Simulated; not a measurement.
Structure search for Sc₂B₂Sb

All numbers below come from an electronic-structure code, DFT PBE, scalar-relativistic, plane waves, PAW. Settings: cutoff 420 eV, Γ-centred meshes spaced at most about 0.3 Å⁻¹, and about 0.25 Å⁻¹ or finer for metals (2π included), Gaussian smearing. No spin polarisation.

The zero of energy is the elements' standard structures at the same level; no fitted shifts are applied.

All energies are static (0 K, no zero-point motion). Larger cells and other orderings weren't all tried, so the list isn't exhaustive. These runs have no spin–orbit coupling, which can matter for Sb.

Invented guesses were relaxed alike, and ends that match in structure were merged. ΔE counts from the first row. Coordination counts B or Sb atoms around Sc (for each partner element, those within 1.25 times its shortest distance or 1.15 times the sum of covalent radii, where it is the nearest in units of that sum or under 1.3; a plus sign parts groups by distance over the sum of covalent radii). The ends were matched against large subsets of the Crystallography Open Database and the Materials Project, so a missing match doesn't prove that a structure is unreported.

```tsv
#	reached from	type and space group	atoms	Å³/atom	coordination	ΔE (meV/atom)	gap on mesh (eV)	in databases
1	Lu2CCl2 type (R-3m)	R-3m (No. 166)	5	15.1	Sc 9	0	0.00	no match
2	random cell	P6/mmm (No. 191)	5	16.6	Sc 7	218	0.00	no match
3	Ce2SeN2 type (P-3m1)	P-3m1 (No. 164)	5	16.7	Sc 7+1	924	0.00	no match
4	random cell	P6/mmm (No. 191)	5	19.8	Sc 6+6	1347	0.00	no match
5	random cell	P6/mmm (No. 191)	5	21.0	Sc 5	1747	0.00	no match
```

The lowest: Space group R-3m (No. 166), trigonal, a = 3.249 Å, c = 24.703 Å. Around Sc lie 6 B at 2.48–2.53 Å and 3 Sb at 3.09 Å; B is surrounded by 3 B at 1.88 Å and 6 Sc at 2.48–2.53 Å; around Sb lie 6 Sc at 3.09 Å and 6 Sb at 3.25 Å. Its energy over the elements is −0.73 eV/atom. Whether it is stable depends on the other phases of the system, which aren't compared here. An observed structure of this formula, if there is one, may be missing.

```cif
data_structure
_symmetry_space_group_name_H-M 'R-3m:H'
_symmetry_Int_Tables_number 166
_cell_length_a 3.2491
_cell_length_b 3.2491
_cell_length_c 24.7026
_cell_angle_alpha 90.000
_cell_angle_beta 90.000
_cell_angle_gamma 120.000
_cell_volume 225.84
loop_
_atom_site_label
_atom_site_type_symbol
_atom_site_symmetry_multiplicity
_atom_site_Wyckoff_symbol
_atom_site_fract_x
_atom_site_fract_y
_atom_site_fract_z
_atom_site_occupancy
Sc1 Sc 6 c 0.33333 0.66667 0.73376 1
B1 B 6 c 0.00000 0.00000 0.66822 1
Sb1 Sb 3 b 0.66667 0.33333 0.83333 1
```

The second: Space group P6/mmm (No. 191), hexagonal, a = 3.233 Å, c = 9.164 Å. Around Sc lie 6 B at 2.49 Å and 1 Sb at 2.93 Å; B is surrounded by 3 B at 1.87 Å and 6 Sc at 2.49 Å; Sb is surrounded by 2 Sc at 2.93 Å and 6 Sb at 3.23 Å. Counting B or Sb atoms around Sc, the first has Sc 9 and the second has Sc 7. The first and the second both hold B–B nets. Cells relaxed within their symmetry can be saddle points.

```
Sc B Sb
1.0
     3.23344    0.00000    0.00000
    -1.61672    2.80024    0.00000
     0.00000    0.00000    9.16437
Sc B Sb
2 2 1
Direct
  0.00000 0.00000 0.68059
  0.00000 0.00000 0.31941
  0.33333 0.66667 0.50000
  0.66667 0.33333 0.50000
  0.00000 0.00000 0.00000
```

Some types were kept out of the candidates beforehand, so the set may lack a known form.
